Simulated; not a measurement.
## O-17 quadrupole couplings of several crystals

The numbers come from a DFT calculation (r2SCAN, plane waves and PAW, scalar-relativistic, 500 eV cutoff). Q(O-17) = -25.58 mb, I = 5/2. The cells come from the COD, with the atoms relaxed (PBE, cell held). Calculated pressures reach 4 GPa in size and forces 0.5 eV/Å in them. Spin–orbit coupling is left out, which moves gradients at and beside heavy atoms (Yb) by some per cent and at some sites by far more.

Task: Rank the structures by their largest O-17 |C_Q|, smallest first.
A.
SiO2
Space group P4_12_12 (No. 92); a = 4.9780, c = 6.9480 Å.

| site | Wyckoff | site symmetry | x | y | z |
| --- | --- | --- | --- | --- | --- |
| Si | 4a | ..2 | 0.3043 | 0.3043 | 0.0000 |
| O | 8b | 1 | 0.2368 | 0.1149 | 0.1844 |
B.
Yb4Cl6O
Space group P6_3mc (No. 186); a = 9.1460, c = 6.8940 Å, γ = 120.00°.

```
site  Wyckoff  site symmetry       x       y       z
 Yb1       2b            3m.  0.3333  0.6667  0.4338
 Yb3       6c            .m.  0.1981  0.8019  0.0006
 Cl9       6c            .m.  0.4634  0.5366  0.7131
Cl15       6c            .m.  0.1391  0.8609  0.3858
   O       2b            3m.  0.3333  0.6667  0.1091
```
C.
KCdCO3F
```cif
data_KCdCO3F
_symmetry_space_group_name_H-M 'P-6c2'
_symmetry_Int_Tables_number 188
_cell_length_a 5.1349
_cell_length_b 5.1349
_cell_length_c 8.8460
_cell_angle_alpha 90.000
_cell_angle_beta 90.000
_cell_angle_gamma 120.000
loop_
_atom_site_label
_atom_site_type_symbol
_atom_site_symmetry_multiplicity
_atom_site_Wyckoff_symbol
_atom_site_fract_x
_atom_site_fract_y
_atom_site_fract_z
K K 2 e 0.6667 0.3333 0.5000
Cd Cd 2 b 0.0000 0.0000 0.2500
C C 2 d 0.3333 0.6667 0.2500
O O 6 k 0.4129 0.9487 0.2500
F F 2 a 0.0000 0.0000 0.5000
```
D.
Y2Ti2O7
```cif
data_Y2Ti2O7
_symmetry_space_group_name_H-M 'Fd-3m:1'
_symmetry_Int_Tables_number 227
_cell_length_a 10.0986
_cell_length_b 10.0986
_cell_length_c 10.0986
_cell_angle_alpha 90.000
_cell_angle_beta 90.000
_cell_angle_gamma 90.000
loop_
_atom_site_label
_atom_site_type_symbol
_atom_site_symmetry_multiplicity
_atom_site_Wyckoff_symbol
_atom_site_fract_x
_atom_site_fract_y
_atom_site_fract_z
Y Y 16 d 0.1250 0.1250 0.6250
Ti Ti 16 c 0.6250 0.6250 0.1250
O9 O 48 f 0.9552 0.7500 0.2500
O21 O 8 b 0.0000 0.0000 0.5000
```

Result: B (0.120 MHz), D (0.693 MHz), A (5.78 MHz), C (7.21 MHz).

In Yb4Cl6O (P6_3mc) small gradients can still move by 0.1 × 10²¹ V/m² or more with the k-mesh.

Cost: 4 timed runs behind this (inputs of 12 to 22 atoms) needed 23 s to 1.7 min of wall time each, on one thread of Intel Xeon 6975P-C (Granite Rapids) or Intel Xeon Platinum 8488C (Sapphire Rapids). Launch command of the longest: `dft run input.yaml --threads 1 --pin off --max-ram 3072MiB --backend cpu --events-out ev --progress --plain --runs-dir out`. The hosts were shared, so the times are rough. The program was a development build.
